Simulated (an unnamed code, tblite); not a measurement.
BN: GFN2-xTB, run from Python

These are simulated results from tblite 0.8.0, not measurements. The cell was built from a prototype and was relaxed with r2SCAN in plane waves (unnamed code). Not every such cell is a known phase. All runs are without spin polarisation.

It is hexagonal, P6_3mc (No. 186); conventional cell a = 2.544 Å, c = 4.208 Å, 5.90 Å³ an atom. B is surrounded by 4 N at 1.56–1.58 Å; N is surrounded by 4 B at 1.56–1.58 Å.

tblite solves periodic systems at the zone centre alone, so the script builds a cluster of 4×4×2 conventional cells (128 atoms), which folds in a coarse mesh of k points.

Input script:

```python
import json
from ase import Atoms
from ase.build import make_supercell
from ase.units import Bohr, GPa, Hartree
from tblite.interface import Calculator

atoms = Atoms(['B', 'B', 'N', 'N'],
              cell=[[2.54395, 0.0, 0.0], [-1.271975, 2.20312532, 0.0], [0.0, 0.0, 4.20781533]],
              scaled_positions=[[0.333333333, 0.666666667, 0.000203465], [0.666666667, 0.333333333, 0.500203465], [0.333333333, 0.666666667, 0.374796535], [0.666666667, 0.333333333, 0.874796535]],
              pbc=True)
cluster = make_supercell(atoms, [[4, 0, 0], [0, 4, 0], [0, 0, 2]])
calc = Calculator('GFN2-xTB', cluster.numbers, cluster.positions / Bohr, lattice=cluster.cell[:] / Bohr, periodic=cluster.pbc)
calc.set('temperature', 0.02 / Hartree)
calc.set('max-iter', 150)
res = calc.singlepoint()
levels = res.get('orbital-energies') * Hartree
nv = round(res.get('orbital-occupations').sum() / 2)
cells = len(cluster) // len(atoms)
out = {'energy_per_cell': res.get('energy') * Hartree / cells, 'homo': levels[nv - 1], 'lumo': levels[nv],
       'stress': (-res.get('virial') * Hartree / cluster.get_volume() / GPa).tolist(), 'charges': res.get('charges')[:len(atoms)].tolist(), 'electrons': 2 * nv / cells}
json.dump(out, open('results.json', 'w'))
for key, value in out.items():
    print(key, value)
```

Command: `python run.py`.

Output:

```
------------------------------------------------------------
  cycle        total energy    energy error   density error
------------------------------------------------------------
      1     -264.2989936112  -2.6606519E+02   4.0358218E-01
      2     -270.6799364477  -6.3809428E+00   2.2372150E-01
      3     -271.2216921605  -5.4175571E-01   8.4647397E-02
      4     -271.4532967626  -2.3160460E-01   2.4870265E-02
      5     -271.4703612773  -1.7064515E-02   2.2312940E-02
      6     -271.5330964556  -6.2735178E-02   8.2529759E-03
      7     -271.5420036986  -8.9072430E-03   4.3069385E-04
      8     -271.5420253357  -2.1637063E-05   1.5233511E-04
      9     -271.5420276997  -2.3639519E-06   6.6505928E-05
     10     -271.5420282638  -5.6413836E-07   4.4526358E-06
------------------------------------------------------------

energy_per_cell -230.90734227892665
homo -11.758775901437739
lumo -4.871137182084874
stress [[11.4751075875908, -0.0005149092808854589, 1.3494694301967918e-06], [-0.0005149092808894336, 11.474514586987869, -7.79116568692904e-07], [1.3494694304626357e-06, -7.791165686305509e-07, 8.538766862105176]]
charges [0.4527475447200826, 0.45275808751681823, -0.4527606482593758, -0.45276095955521933]
electrons 16.0
```

The cycle table is in hartree for the whole cluster, and the lines after it are in eV (the energy for one cell). The printed stress is in GPa and positive in compression, and the pressure is its mean diagonal.

GFN2-xTB gives a gap of 6.89 eV. On the same cell, plane-wave PBE (unnamed code, 12×12×6 k points and the special points) gives a gap of 5.21 eV and r2SCAN a gap of 5.75 eV; on shared hosts these took about 3.2 and 7.3 core-seconds on the 4-atom cell. Semilocal gaps usually lie below measured ones. xTB was fitted to molecules, so gaps, charges and pressures of solids can be far off, and the gap also depends on the size of the cluster.

The same script was run on cells scaled at fixed shape and fractional coordinates:

```csv
volume (Å³/atom),energy (meV/atom),"pressure (GPa, positive in compression)",gap (eV)
5.19,175.0,74.55,8.57
5.54,52.4,38.12,7.67
5.90,0.0,10.50,6.89
6.25,0.6,-10.10,6.20
6.60,41.3,-26.08,5.60
```

A Birch-Murnaghan fit puts the minimum at 6.06 Å³/atom, 2.9 % above the given cell, with a bulk modulus of 357 GPa at fixed shape.

xTB was fitted mostly to molecules, and a small cluster samples few k points, so gaps, pressures and kinks along a curve can be far from a solid's.
